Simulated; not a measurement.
Method: DFT PBE, scalar-relativistic, plane waves, PAW. Cutoff 420 eV, Γ-centred meshes of about 0.25 Å⁻¹ or finer for metals and 0.3 Å⁻¹ for insulators (2π included), Gaussian smearing. No spin polarisation.

Temperature and zero-point effects are left out.

Two forms of Sn₃GeP were relaxed alike.

A.

```xyz
10
Lattice="2.1130 -6.5515 0.0000 2.1130 6.5515 0.0000 0.0000 0.0000 9.2938" Properties=species:S:1:pos:R:3 pbc="T T T"
Sn    2.1130    5.2675    6.9703
Sn    2.1130   -5.2675    2.3234
Sn    2.1130    1.8189    8.6195
Sn    2.1130   -1.8189    0.6743
Sn    2.1130    1.8189    5.3212
Sn    2.1130   -1.8189    3.9726
Ge    2.1130    3.0596    2.3234
Ge    2.1130   -3.0596    6.9703
P     0.0000    0.0000    0.0000
P     0.0000    0.0000    4.6469
```

B.

```xyz
5
Lattice="3.1709 -4.3183 0.0000 3.1709 4.3183 0.0000 -0.6740 0.0000 5.3923" Properties=species:S:1:pos:R:3 pbc="T T T"
Sn    3.9818    2.3066    1.9118
Sn    4.4867    0.0000    0.0531
Sn    3.9818   -2.3066    1.9118
Ge    1.5926    0.0000    3.6915
P     0.7938    0.0000    0.1827
```

Question: Which form is favoured at zero pressure, and by what margin per atom?

Answer: A is lower, by 15 meV/atom. A has space group Cmcm (No. 63), 25.7 Å³/atom and no gap on its mesh; B has space group Cm (No. 8), 29.5 Å³/atom and no gap. Counting Ge or Sn atoms around P (for each partner element, those within 1.25 times its shortest distance or 1.15 times the sum of covalent radii, where it is the nearest in units of that sum or under 1.3), A has P 6 and B has P 4. The denser one is the lower, and pressure would at first widen the difference. Even the lower one lies +0.13 eV/atom against the reference forms of the elements (uncorrected), so neither is stable at this level. In A, around Sn on a site of symmetry m2m lie 2 P at 2.65 Å and 2 Ge at 2.76 Å; around Ge lie 2 Sn at 2.76 Å and 6 Sn at 3.16–3.24 Å; P has 2 Sn at 2.65 Å and 4 Sn at 2.87 Å; 1 more site not described. In B, Sn on a site of symmetry 1 has 1 P at 2.65 Å, 1 Ge at 2.80 Å and 3 Sn at 3.00–3.18 Å; around Ge lie 1 P at 2.39 Å and 3 Sn at 2.80–2.83 Å; around P lie 1 Ge at 2.39 Å and 3 Sn at 2.65 Å; 1 more site not described. Both come from trial cells of a structure search, whose lowest cell (R3m, 24.7 Å³/atom) lies 43 meV/atom below the lower of the two.

For metals, differences of a few meV/atom aren't resolved. Cells relaxed within their symmetry can be saddle points. Some structure types and database cells were kept out of the candidates from the start, so a known form may be missing.

Cost: 3 of the runs behind this (PBE cell relaxation; inputs of 5 to 10 atoms) needed 1.8 to 14 min of wall time each, on one thread of Intel Xeon 6975P-C (Granite Rapids). Launch command: `dft run input.yaml --threads 1 --pin off --max-ram 2560MiB --backend cpu --events-out ev --progress --plain --runs-dir out`. The hosts were shared, so the times are rough. The program was a development build.
